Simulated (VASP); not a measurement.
# GaAs (P4/mmm) in VASP: reference runs

How does GaAs come out in PBE? The cell is run as given and disturbed.

Program: VASP 6.6.1. These are calculated values, not measurements. Logs are shortened: lines on timing, memory, paths and dates and some standing lists are left out, and cuts for length are marked.

### 1 Starting point

It takes space group P4/mmm (No. 123, tetragonal). Conventional cell: a = 3.810 Å, b = 3.810 Å, c = 2.739 Å, α = 90.00°, β = 90.00°, γ = 90.00°. Around Ga (site symmetry 4/mmm) lie 4 As at 2.69 Å and 2 Ga at 2.74 Å. As (site symmetry 4/mmm) has 4 Ga at 2.69 Å and 2 As at 2.74 Å as nearest neighbours.

The cell was built by a generator and needn't be a form met in nature.

### 2 Single point, PBE

INCAR

```
SYSTEM = GaAs
PREC = Accurate
ENCUT = 520
EDIFF = 1E-7
ISMEAR = -1
SIGMA = 0.05
LREAL = .FALSE.
LASPH = .TRUE.
NELM = 100
ALGO = Normal
ISIF = 2
LWAVE = .FALSE.
LCHARG = .FALSE.
GGA = PE
NBANDS = 16
```

KPOINTS

```
regular mesh
0
G
  7 7 10
  0 0 0
```

POSCAR

```
GaAs
1.0
    3.8101400000      0.0000000000      0.0000000000
    0.0000000000      3.8101400000      0.0000000000
    0.0000000000      0.0000000000      2.7389100000
Ga As
1 1
Direct
    0.5000000000      0.5000000000      0.5000000000
    0.0000000000      0.0000000000      0.5000000000
```

Potentials or basis: VASP PAW PBE potentials, release 64 (Ga_d, As).

Launch:

```console
$ cat potpaw_PBE.64/Ga_d/POTCAR potpaw_PBE.64/As/POTCAR > POTCAR
$ mpirun -np 1 vasp_std > vasp.out
```

OUTCAR:

```text
SYSTEM = GaAs
   PREC = Accurate
   ENCUT = 520
   EDIFF = 1E-7
   ISMEAR = -1
   LREAL = .FALSE.
   LASPH = .TRUE.
   NELM = 100
   ISIF = 2
   GGA = PE

 ion  position               nearest neighbor table
   1  0.500  0.500  0.500-   2 2.69   2 2.69   2 2.69   2 2.69
   2  0.000  0.000  0.500-   1 2.69   1 2.69   1 2.69   1 2.69

  LATTYP: Found a simple tetragonal cell.
 ALAT       =     3.8101400000
 C/A-ratio  =     0.7188476014

  Lattice vectors:

 A1 = (   3.8101400000,   0.0000000000,   0.0000000000)
 A2 = (   0.0000000000,   3.8101400000,   0.0000000000)
 A3 = (   0.0000000000,   0.0000000000,   2.7389100000)

Analysis of symmetry for initial positions (statically):
=====================================================================
 Subroutine PRICEL returns:
 Original cell was already a primitive cell.

 Routine SETGRP: Setting up the symmetry group for a
 simple tetragonal supercell.

 Subroutine GETGRP returns: Found 16 space group operations
 (whereof 16 operations were pure point group operations)
 out of a pool of 16 trial point group operations.

The static configuration has the point symmetry D_4h.

Analysis of symmetry for dynamics (positions and initial velocities):
=====================================================================
 Subroutine PRICEL returns:
 Original cell was already a primitive cell.

 Routine SETGRP: Setting up the symmetry group for a
 simple tetragonal supercell.

 Subroutine GETGRP returns: Found 16 space group operations
 (whereof 16 operations were pure point group operations)
 out of a pool of 16 trial point group operations.

The dynamic configuration has the point symmetry D_4h.

 Subroutine INISYM returns: Found 16 space group operations
 (whereof 16 operations are pure point group operations),
 and found     1 'primitive' translations

----------------------------------------------------------------------------------------

                                     Primitive cell

  volume of cell :      39.7612

  direct lattice vectors                    reciprocal lattice vectors
     3.810140000  0.000000000  0.000000000     0.262457547  0.000000000  0.000000000
     0.000000000  3.810140000  0.000000000     0.000000000  0.262457547  0.000000000
     0.000000000  0.000000000  2.738910000     0.000000000  0.000000000  0.365108748

  length of vectors
[... 81 lines left out ...]
   NELM   =    100;   NELMIN=  2; NELMDL= -5     # of ELM steps
   EDIFF  = 0.1E-06   stopping-criterion for ELM
   LREAL  =      F    real-space projection
   EDIFFG = 0.1E-05   stopping-criterion for IOM
   NSW    =      0    number of steps for IOM
   IBRION =     -1    ionic relax: 0-MD 1-quasi-New 2-CG
   NFREE  =      0    steps in history (QN), initial steepest desc. (CG)
   ISIF   =      2    stress and relaxation
   ISYM   =      2    0-nonsym 1-usesym 2-fastsym
   POTIM  = 0.5000    time-step for ionic-motion
   TEBEG  =    0.0;   TEEND  =   0.0 temperature during run
   PSTRESS=    0.0 pullay stress
   NELECT =      18.0000    total number of electrons
   NUPDOWN=      -1.0000    fix difference up-down
   EMIN   =  10.00;   EMAX   =-10.00  energy-range for DOS
   EFERMI =   0.00;   METHOD = LEGACY
   ISMEAR =    -1;   SIGMA  =   0.05  broadening in eV -4-tet -1-fermi 0-gaus
   EFERMI_NEDOS =   21; number of points for ismear=-14 and -15
   IALGO  =     38    algorithm
   IMIX   =      4    mixing-type and parameters
     AMIX     =   0.40;   BMIX     =  1.00
     AMIX_MAG =   1.60;   BMIX_MAG =  1.00
  volume/ion in A,a.u.               =      19.88       134.16
  Fermi-wavevector in a.u.,A,eV,Ry     =   1.257030  2.375443 21.498912  1.580125
  Thomas-Fermi vector in A             =   2.390709
   LORBIT       =      0    0 simple, 1 ext, 2 COOP (PROOUT), +10 PAW based schemes
   GGA     = PE    functional components
   LHFCALC =     F    Hartree Fock is set to
   AEXX    =    0.0000 exact exchange contribution
   IVDW    =     0    specifies the selected vdW correction
   LEPSILON=     F    determine dielectric tensor
   LRPA    =     F    only Hartree local field effects (RPA)
 non-spin polarized calculation
  energy-cutoff  :      520.00
  volume of cell :       39.76
 maximum number of plane-waves:      1084
   NGX = 15   NGY = 15   NGZ = 11

 number of electron      18.0000026 magnetization

 Free energy of the ion-electron system (eV)
  ---------------------------------------------------
  ext. energy  EPLUGINS =         0.00000000
  ---------------------------------------------------
  free energy    TOTEN  =        -7.50612543 eV

  energy without entropy =       -7.49976916  energy(sigma->0) =       -7.50294729

 E-fermi :   5.2637     XC(G=0): -10.5388

 val. band max:        5.2500404929   @ k =   0.1429   0.1429   0.1000
 cond. band min:       5.2767478822   @ k =   0.4286   0.1429   0.2000
 fundamental gap:      0.0267073893
 Fermi energy:         5.2637296001

 k-point     1 :       0.0000    0.0000    0.0000
  band No.  band energies     occupation
      1      -9.7789      2.00000
      2      -9.5282      2.00000
      3      -9.5242      2.00000
      4      -9.4043      2.00000
      5      -9.4043      2.00000
      6      -8.0913      2.00000
[... 433 lines left out ...]
      3      -9.4924      2.00000
      4      -9.4800      2.00000
      5      -9.4626      2.00000
      6      -6.3577      2.00000
[... 8 lines left out ...]
     15      18.8430      0.00000
     16      19.0232      0.00000

 [... further k-points ...]

------------------------ aborting loop because EDIFF is reached ----------------------------------------

  FORCE on cell =-STRESS in cart. coord.  units (eV):
  Direction    XX          YY          ZZ          XY          YZ          ZX
  --------------------------------------------------------------------------------------
  -------------------------------------------------------------------------------------
  Total        0.4427896      0.4427896     -0.6956761      0.0000000      0.0000000      0.0000000
  in kB       17.8421973     17.8421973    -28.0322569      0.0000000      0.0000000      0.0000000
  external PRESSURE =       2.5507125 kB  Pullay stress =       0.0000000 kB

 VOLUME and BASIS-vectors are now :
 -----------------------------------------------------------------------------
  energy-cutoff  :      520.00
  volume of cell :       39.76
      direct lattice vectors                 reciprocal lattice vectors
     3.810140000  0.000000000  0.000000000     0.262457547  0.000000000  0.000000000
     0.000000000  3.810140000  0.000000000     0.000000000  0.262457547  0.000000000
     0.000000000  0.000000000  2.738910000     0.000000000  0.000000000  0.365108748

 POSITION                                       TOTAL-FORCE (eV/Angst)
 -----------------------------------------------------------------------------------
      1.90507      1.90507      1.36946         0.000000      0.000000      0.000000
      0.00000      0.00000      1.36946         0.000000      0.000000      0.000000
 -----------------------------------------------------------------------------------
    total drift:                                0.000000      0.000000      0.000000

  FREE ENERGIE OF THE ION-ELECTRON SYSTEM (eV)
  ---------------------------------------------------
  free  energy   TOTEN  =        -7.5061254255 eV

  energy  without entropy=       -7.4997691619  energy(sigma->0) =       -7.50294729
```

stdout:

```text
POSCAR found type information on POSCAR GaAs
 POSCAR found :  2 types and       2 ions
 scaLAPACK will be used
 LDA part: xc-table for (Slater+PW92), standard interpolation
 POSCAR, INCAR and KPOINTS ok, starting setup
 FFT: planning ... GRIDC
 FFT: planning ... GRID_SOFT
 FFT: planning ... GRID
 WAVECAR not read
 entering main loop
```

Wall time 16 s (1 thread of Intel Xeon Platinum 8559C (Emerald Rapids), shared host); peak memory 0.16 GiB.

Results:

```yaml
Free_energy: -7.5061 eV
Pressure: 0.3 GPa
Band_gap_on_the_k_mesh: none (metal or under the smearing width)
```

Levels at points of the mesh, in eV from the Fermi level:
```tsv
k point	band 6	band 7	band 8	band 9	band 10	band 11	band 12	band 13
(0.00, 0.00, 0.00)	-13.36	-4.32	-2.67	-2.67	3.53	5.14	7.20	7.20
(0.00, 0.00, 0.50)	-10.04	-5.83	-0.14	-0.14	0.23	0.90	7.06	7.06
```

### 3 Single point, PBE (atoms moved at random, drawn with an rms of 0.05 Å)

INCAR

```
PREC = Accurate ; ENCUT = 520
EDIFF = 1E-7 ; ISMEAR = -1
SIGMA = 0.05 ; LREAL = F
LASPH = T ; NELM = 100
ALGO = Normal ; ISIF = 2
LWAVE = F ; LCHARG = T
GGA = PE ; LELF = T
LVHAR = T ; NBANDS = 16
```

KPOINTS

```
Automatic mesh
0
Gamma
  7 7 10
```

POSCAR

```
GaAs
1.0
    3.8101400000      0.0000000000      0.0000000000
    0.0000000000      3.8101400000      0.0000000000
    0.0000000000      0.0000000000      2.7389100000
Ga As
1 1
Direct
    0.4896340000      0.4963800000      0.4983840000
    0.0052990000      0.0031010000      0.5035740000
```

Potentials or basis: VASP PAW PBE potentials, release 64 (Ga_d, As).

Launch:

```console
$ cat potpaw_PBE.64/Ga_d/POTCAR potpaw_PBE.64/As/POTCAR > POTCAR
$ mpirun -np 1 vasp_std > vasp.out
```

OUTCAR:

```text
PREC = Accurate
   ENCUT = 520
   EDIFF = 1E-7
   ISMEAR = -1
   LREAL = F
   LASPH = T
   NELM = 100
   ISIF = 2
   GGA = PE

 ion  position               nearest neighbor table
   1  0.490  0.496  0.498-   2 2.63   2 2.67   2 2.72   2 2.75
   2  0.005  0.003  0.504-   1 2.63   1 2.67   1 2.72   1 2.75

  LATTYP: Found a simple tetragonal cell.
 ALAT       =     3.8101400000
 C/A-ratio  =     0.7188476014

  Lattice vectors:
[... 640 lines left out ...]
     16      19.4187      0.00000

 [... further k-points ...]

------------------------ aborting loop because EDIFF is reached ----------------------------------------

  FORCE on cell =-STRESS in cart. coord.  units (eV):
  Direction    XX          YY          ZZ          XY          YZ          ZX
  --------------------------------------------------------------------------------------
  -------------------------------------------------------------------------------------
  Total        0.4817076      0.4892126     -0.6787941      0.0505027     -0.0008134     -0.0015657
  in kB       19.4103973     19.7128113    -27.3519959      2.0350042     -0.0327754     -0.0630880
  external PRESSURE =       3.9237376 kB  Pullay stress =       0.0000000 kB

 VOLUME and BASIS-vectors are now :
 -----------------------------------------------------------------------------
  energy-cutoff  :      520.00
  volume of cell :       39.76
      direct lattice vectors                 reciprocal lattice vectors
     3.810140000  0.000000000  0.000000000     0.262457547  0.000000000  0.000000000
     0.000000000  3.810140000  0.000000000     0.000000000  0.262457547  0.000000000
     0.000000000  0.000000000  2.738910000     0.000000000  0.000000000  0.365108748

 POSITION                                       TOTAL-FORCE (eV/Angst)
 -----------------------------------------------------------------------------------
      1.86557      1.89128      1.36503         0.178801      0.079139      0.008672
      0.02019      0.01182      1.37924        -0.178801     -0.079139     -0.008672
 -----------------------------------------------------------------------------------
    total drift:                               -0.000367      0.000384      0.000145

  FREE ENERGIE OF THE ION-ELECTRON SYSTEM (eV)
  ---------------------------------------------------
  free  energy   TOTEN  =        -7.4997304077 eV

  energy  without entropy=       -7.4933860324  energy(sigma->0) =       -7.49655822
```

OSZICAR:

```text
N       E                     dE             d eps       ncg     rms          rms(c)
DAV:   1     0.831779404197E+02    0.83178E+02   -0.87212E+03  7912   0.164E+03
DAV:   2    -0.139672564315E+01   -0.84575E+02   -0.80929E+02  9128   0.321E+02
DAV:   3    -0.744879629101E+01   -0.60521E+01   -0.60142E+01  9648   0.638E+01
DAV:   4    -0.752822101067E+01   -0.79425E-01   -0.79376E-01  9608   0.796E+00
DAV:   5    -0.752919691354E+01   -0.97590E-03   -0.97586E-03  9960   0.826E-01    0.218E+00
DAV:   6    -0.750046314814E+01    0.28734E-01   -0.59453E-02 10304   0.471E+00    0.127E+00
DAV:   7    -0.749933140582E+01    0.11317E-02   -0.14242E-02 11264   0.120E+00    0.349E-01
DAV:   8    -0.749966067599E+01   -0.32927E-03   -0.19799E-03 10024   0.543E-01    0.486E-02
DAV:   9    -0.749973140404E+01   -0.70728E-04   -0.16619E-04  9808   0.131E-01    0.347E-02
DAV:  10    -0.749972939337E+01    0.20107E-05   -0.11348E-05  9976   0.257E-02    0.548E-03
DAV:  11    -0.749973072591E+01   -0.13325E-05   -0.26097E-06  9984   0.193E-02    0.167E-03
DAV:  12    -0.749973044279E+01    0.28312E-06   -0.25362E-07  9560   0.528E-03    0.563E-04
DAV:  13    -0.749973040772E+01    0.35077E-07   -0.18369E-08  5880   0.117E-03
   1 F= -.74997304E+01 E0= -.74965582E+01  d E =-.634438E-02
```

stdout:

```text
POSCAR found type information on POSCAR GaAs
 POSCAR found :  2 types and       2 ions
 scaLAPACK will be used
 LDA part: xc-table for (Slater+PW92), standard interpolation
 POSCAR, INCAR and KPOINTS ok, starting setup
 FFT: planning ... GRIDC
 FFT: planning ... GRID_SOFT
 FFT: planning ... GRID
 WAVECAR not read
 entering main loop
```

Wall time 48 s (1 thread of Intel Xeon Platinum 8559C (Emerald Rapids), shared host); peak memory 0.27 GiB.

Results:

```yaml
Free_energy: -7.4997 eV
Pressure: 0.4 GPa
Largest_force: 0.196 eV/Å
Band_gap_on_the_k_mesh: none (metal or under the smearing width)
```

Forces on the atoms (eV/Å):
```
Ga   0.179  0.079  0.009
As  -0.179 -0.079 -0.009
```

Stress tensor (GPa, compression positive):
```
 1.94  0.20 -0.01
 0.20  1.97  0.00
-0.01  0.00 -2.74
```
